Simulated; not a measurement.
# CF2: the cost of one run

Program: an electronic-structure code. Level of theory: DFT PBE+D3(BJ), scalar-relativistic, plane waves, PAW. These are calculated values, not measurements.

**1. The starting structure**

Bond lengths: F1–C2 1.352 Å, C2–F3 1.395 Å, C2–C4 1.537 Å, C4–F5 1.350 Å, C4–F6 1.389 Å, C4–C7 1.534 Å, C7–F8 1.403 Å, C7–F9 1.381 Å, C2–C10 1.532 Å, C7–C10 1.539 Å, C10–F11 1.397 Å, C10–F12 1.384 Å. Angles (14 of 24 angles, heavy atoms first): F1–C2–F3 114.6°, F1–C2–C4 112.9°, F1–C2–C10 113.8°, F3–C2–C4 112.0°, F3–C2–C10 111.0°, C4–C2–C10 90.1°, C2–C4–F5 113.5°, C2–C4–F6 112.6°, C2–C4–C7 89.9°, F5–C4–F6 112.8°, F5–C4–C7 113.8°, F6–C4–C7 112.3°, C4–C7–F8 113.2°, C4–C7–F9 113.4°.

Coordinates:

```xyz
12

F     5.5000    8.3054    6.5737
C     6.2370    7.8198    7.5979
F     5.5785    7.7987    8.8276
C     7.6248    8.4732    7.6985
F     7.8448    9.4173    6.7585
F     7.9143    8.9142    8.9838
C     8.2806    7.1226    7.3837
F     9.0556    6.6253    8.4417
F     8.9758    7.1147    6.1900
C     6.8912    6.4666    7.3018
F     6.5957    6.0080    6.0162
F     6.6715    5.5000    8.2683
```

**2. Relaxing the molecule**

File input.yaml:

```yaml
crystal:
  lattice:
    - [14.5555949396, 0.0, 0.0]
    - [0.0, 14.9172912011, 0.0]
    - [0.0, 0.0, 15.0]
  atoms:
    - { symbol: F, position: [0.377861573, 0.55676459, 0.4382464761] }
    - { symbol: C, position: [0.4284977324, 0.5242079004, 0.5065283642] }
    - { symbol: F, position: [0.3832575382, 0.5227965515, 0.58850514] }
    - { symbol: C, position: [0.5238398136, 0.5680103143, 0.513233367] }
    - { symbol: F, position: [0.5389510529, 0.631300353, 0.450569866] }
    - { symbol: F, position: [0.543730377, 0.5975737761, 0.5989225664] }
    - { symbol: C, position: [0.5688912115, 0.4774701292, 0.4922463083] }
    - { symbol: F, position: [0.622138427, 0.4441367273, 0.5627788278] }
    - { symbol: F, position: [0.6166566888, 0.4769422538, 0.4126680286] }
    - { symbol: C, position: [0.4734430224, 0.4334973638, 0.486789922] }
    - { symbol: F, position: [0.4531356595, 0.4027512989, 0.4010774336] }
    - { symbol: F, position: [0.4583440087, 0.368699647, 0.5512210678] }
  symmetry: { detect: false }
basis:
  ecutwfc: 420
kpoints:
  mp_grid: { grid: [1, 1, 1] }
hamiltonian:
  xc: pbe
  dispersion: d3bj
scf:
  occupations: { method: gaussian, width: 0.005 }
output:
  forces: true
  eigenvalues: true
relax:
  adjacent_minimum: "off"
  f_tol: 0.01
  max_steps: 120
```

Command:

```sh
$ dft run input.yaml --threads 4 --pin off --max-ram 11264MiB --backend cpu --events-out ev --progress --plain --runs-dir out
```

Q: Estimate wall time and peak memory on 4 threads of Arm Neoverse V2, shared host.

About 23 s, with a peak of 1.5 GiB.
